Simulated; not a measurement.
# Rb3Sb: the cost of one run

Computed with an electronic-structure code (DFT PBE, scalar-relativistic, plane waves, PAW, unless a step's input says otherwise).

2 further runs of the same task are left out: 2 that didn't finish.

### Step 1. The starting structure

Symmetry: P6_3/mmc, No. 194, hexagonal system. Conventional cell: a = 6.375 Å, b = 6.375 Å, c = 11.267 Å, α = 90.00°, β = 90.00°, γ = 120.00°. Around Rb (site symmetry -6m2) lie 3 Sb at 3.68 Å and 6 Rb at 4.14 Å. Rb (site symmetry 3m) is surrounded by 4 Sb at 3.74 to 4.14 Å and 7 Rb at 3.78 to 4.14 Å. Sb (site symmetry -6m2) is surrounded by 11 Rb at 3.68 to 4.14 Å.

Coordinates:

```cif
data_structure
_symmetry_space_group_name_H-M 'P6_3/mmc'
_symmetry_Int_Tables_number 194
_cell_length_a 6.3752
_cell_length_b 6.3752
_cell_length_c 11.2666
_cell_angle_alpha 90.000
_cell_angle_beta 90.000
_cell_angle_gamma 120.000
_cell_volume 396.56
loop_
_atom_site_label
_atom_site_type_symbol
_atom_site_symmetry_multiplicity
_atom_site_Wyckoff_symbol
_atom_site_fract_x
_atom_site_fract_y
_atom_site_fract_z
_atom_site_occupancy
Rb1 Rb 2 b 0.00000 0.00000 0.25000 1
Rb2 Rb 4 f 0.33333 0.66667 0.58234 1
Sb1 Sb 2 c 0.33333 0.66667 0.25000 1
```

This is candidate A: structure listed in a database for this formula (P6_3/mmc, No. 194).

(A quick probe on a coarse mesh, which set the mesh and smearing, is not shown.)

### Step 3. The relaxation (candidate A)

input.yaml

```yaml
crystal:
  lattice:
    - [6.3752123316, 0.0, 0.0]
    - [-3.1876061658, 5.5210958337, 0.0]
    - [0.0, 0.0, 11.26663369]
  atoms:
    - { symbol: Rb, position: [0.0, 0.0, 0.25] }
    - { symbol: Rb, position: [0.0, 0.0, 0.75] }
    - { symbol: Rb, position: [0.33333333, 0.66666667, 0.58233995] }
    - { symbol: Rb, position: [0.66666667, 0.33333333, 0.08233995] }
    - { symbol: Rb, position: [0.66666667, 0.33333333, 0.41766005] }
    - { symbol: Rb, position: [0.33333333, 0.66666667, 0.91766005] }
    - { symbol: Sb, position: [0.33333333, 0.66666667, 0.25] }
    - { symbol: Sb, position: [0.66666667, 0.33333333, 0.75] }
basis:
  ecutwfc: 420
kpoints:
  mp_grid: { grid: [6, 6, 4] }
hamiltonian:
  xc: pbe
scf:
  occupations: { method: gaussian, width: 0.01 }
output:
  forces: true
  stress: true
  eigenvalues: true
relax:
  adjacent_minimum: "off"
  f_tol: 0.01
  max_steps: 80
  cell: { stress_tol: 0.05 }
```

The run is started by

```sh
> dft run input.yaml --threads 1 --pin off --max-ram 2560MiB --backend cpu --events-out ev --progress --plain --runs-dir out
```

**Question.** How long does this run take on 1 thread of Arm Neoverse V1, shared host, and how much memory does it need?

About 1.9 min, with a peak of 0.71 GiB.
